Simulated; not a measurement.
Here are 2 structures of ZnCAs2, each relaxed with r2SCAN (a PAW code). Computed values alone, no measurements; non-magnetic cells, some hypothetical.

P3m1 ordering on wurtzite (4 atoms):
Space group P3m1 (No. 156). a = 3.592 Å, b = 3.592 Å, c = 6.181 Å, α = 90.00°, β = 90.00°, γ = 120.00°
```tsv
atom	site	symmetry	x	y	z
Zn	1b	3m.	0.3333	0.6667	0.0067
C	1c	3m.	0.6667	0.3333	0.5142
As	1b	3m.	0.3333	0.6667	0.3981
As	1c	3m.	0.6667	0.3333	0.8310
```

P-4m2 ordering on zincblende (4 atoms):
Space group P-4m2 (No. 115). a = 3.511 Å, b = 3.511 Å, c = 5.534 Å, α = 90.00°, β = 90.00°, γ = 90.00°
```
atom  site  symmetry       x       y       z
  Zn    1a      -4m2  0.0000  0.0000  0.0000
  As    2g      2mm.  0.0000  0.5000  0.2957
   C    1c      -4m2  0.5000  0.5000  0.5000
```

Question: Which is lowest in energy with r2SCAN, and by how much?

Answer: Among these cells the lowest with r2SCAN is P-4m2 ordering on zincblende (4 atoms), 72 meV an atom below the next, P3m1 ordering on wurtzite (4 atoms). Other structures, not computed here, could lie lower.

Question: Does the order change among the functionals that relaxed these cells?

Answer: Not for the lowest cell. PBE agrees on the lowest cell. PBE: P3m1 ordering on wurtzite (4 atoms) 82, P-4m2 ordering on zincblende (4 atoms) 0 meV an atom.

Question: What gaps does r2SCAN give on these cells?

Answer: P3m1 ordering on wurtzite (4 atoms): none (overlap 1.81); P-4m2 ordering on zincblende (4 atoms): none (overlap 0.63) (eV; d direct, i indirect).

Question: What gaps does PBE give on these cells?

Answer: P3m1 ordering on wurtzite (4 atoms): none (overlap 1.83); P-4m2 ordering on zincblende (4 atoms): none (overlap 0.63) (eV; d direct, i indirect).

The runs are scalar-relativistic, without spin-orbit coupling.

Overlapping bands make a metal at that level, for which these meshes are coarse; small forces, stresses and energy differences are uncertain.

Wall times with 4 atoms in the input: PBE band structure (2 runs), 8 to 31 s each; r2SCAN single point (2 runs), 17 to 40 s each; r2SCAN relaxation (2 runs), 32 s to 3.1 min each; PBE relaxation (2 runs), 33 s to 3.2 min each. They ran on 2 threads (processor not recorded). Launch command: `dft run input.yaml --threads 2 --pin off --max-ram 2211MiB --backend cpu --events-out ev --progress --plain --runs-dir out`. The times give a sense of scale, and aren't a controlled comparison. The program was a development build.
